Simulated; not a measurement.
# Structure optimisation: iridium, bcc

Theory: DFT, PBE, plane waves (420 eV) with PAW, scalar-relativistic.

k-point mesh 14×14×14, Fermi-Dirac smearing 0.1 eV, no spin polarisation. Cell and atoms relax.

Starting structure:

```yaml
crystal:
  lattice:
    - [-1.52367, 1.52367, 1.52367]
    - [1.52367, -1.52367, 1.52367]
    - [1.52367, 1.52367, -1.52367]
  atoms:
    - { symbol: Ir, position: [0.00000, 0.00000, 0.00000] }
```

**Question.** The pressure at the start is 22.4 GPa. By how much does the volume change?

**Answer.** From 14.15 to 15.06 Å³ per atom, 6.5 %. The final cell has a = 3.112 Å.

**Question.** How much energy does the relaxation gain?

**Answer.** 59.9 meV per atom.

Time and hardware: the PBE relaxation behind this took 12 s of wall time on one thread of Intel Xeon Platinum 8259CL (Skylake/Cascade Lake). The host was shared with other jobs. The program was a development build.
